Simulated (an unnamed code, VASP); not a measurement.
Two plane-wave programs on SrTe

```xyz
2
Lattice="0.0000 3.2143 3.3528 3.2143 0.0000 3.3528 3.2143 3.2143 0.0000" Properties=species:S:1:pos:R:3 pbc="T T T"
Sr    0.0000    0.0000    0.0000
Te    3.2143    3.2143    3.3528
```

Change from the starting cell: biaxial_xy strain -4.1%.

Alike in both runs: task single point; functional PBE; k mesh 6 × 6 × 6; occupations fermi-dirac, width 0.02 eV; no spin polarisation.

|  | VASP | unnamed code |
| --- | --- | --- |
| version | VASP 6.6.1 | unnamed code |
| potentials or method | VASP PAW PBE potentials, release 64 (Sr_sv, Te) | plane waves, PAW |
| plane-wave cutoff (eV) | 520 | 420 |
| valence electrons in the cell | 16 | 26 |

VASP gave:

```
gap on the k mesh at the Fermi level (eV)       : 1.49
pressure (GPa)                                  : 3.9
largest component of the traceless stress (GPa) : 2.61
```

Question: What did the unnamed code give for the same quantities?

Answer: gap on the k mesh at the Fermi level (eV): 1.52; pressure (GPa): 3.7; largest component of the traceless stress (GPa): 2.58.

With one functional, cell and mesh, what is left measures potentials, basis and numerics. The two sets of potentials don't hold the same shells in valence.

Caveats: spin-orbit coupling is left out, which moves the levels of the heavy elements. A k mesh can miss the band edges.

Time and hardware:

- unnamed code: 0.85 s of wall time on 4 threads of an Arm Neoverse V2, started by `dft run input.yaml --threads 4 --pin off --max-ram 3686MiB --backend cpu --events-out ev --progress --plain --runs-dir out`.

Each time is that of a single run on a host shared with other jobs, which can slow it. A time includes anything else that the run computed. The unnamed code was a development build. These times show the scale of the cost.
